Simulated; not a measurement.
Free-standing sheet of LuN, relaxed with PBE+D3(BJ):

```
Lu N
1.0
     3.70291    0.00000    0.00000
    -1.85145    3.20681    0.00000
     0.00000    0.00000   28.00000
Lu N
1 1
Direct
  0.33333 0.66667 0.49999
  0.66667 0.33333 0.50001
```

All runs: unnamed code, plane waves and PAW. First level: PBE+D3(BJ), scalar-relativistic. Plane waves to 420 eV, a k mesh through Γ of 9×9×1 on the computed 2-atom cell and Gaussian smearing (0.02 eV); no spin polarisation. The sheet is isolated along c (Coulomb cut-off).

```
Band gap on the sampled k points                  : 0.78 eV
Least direct gap                                  : 1.71 eV
Ionisation potential from the Kohn-Sham band edge : 3.50 eV
Electron affinity from the Kohn-Sham band edge    : 2.72 eV
```

Problem. What does PBE+D3(BJ) with spin-orbit coupling give at the same atoms (9×9×1 mesh, 420 eV)?

Solution. Band gap on the sampled k points 0.64 eV; least direct gap 1.70 eV; ionisation potential from the Kohn-Sham band edge 3.37 eV; electron affinity from the Kohn-Sham band edge 2.72 eV.

The sheet is a generated trial structure of the honeycomb type, which may not exist. Gaps are read on the k points sampled, so a band crossing between them can be missed.

Spin-orbit coupling narrows the gap by 0.14 eV: against the vacuum the valence top moves by +0.13 eV and the conduction bottom by 0.00 eV.

Wall-clock times with 2 atoms in the input: PBE+D3(BJ) single point, 38 s; PBE+D3(BJ) single point with spin-orbit coupling, 69 s. They ran on 2 threads of Arm Neoverse V2. Launch command: `dft run input.yaml --threads 2 --pin off --max-ram 5632MiB --backend cpu --events-out ev --progress --plain --runs-dir out`. This isn't a like-for-like benchmark. The hosts were shared with other jobs. The program was a development build.
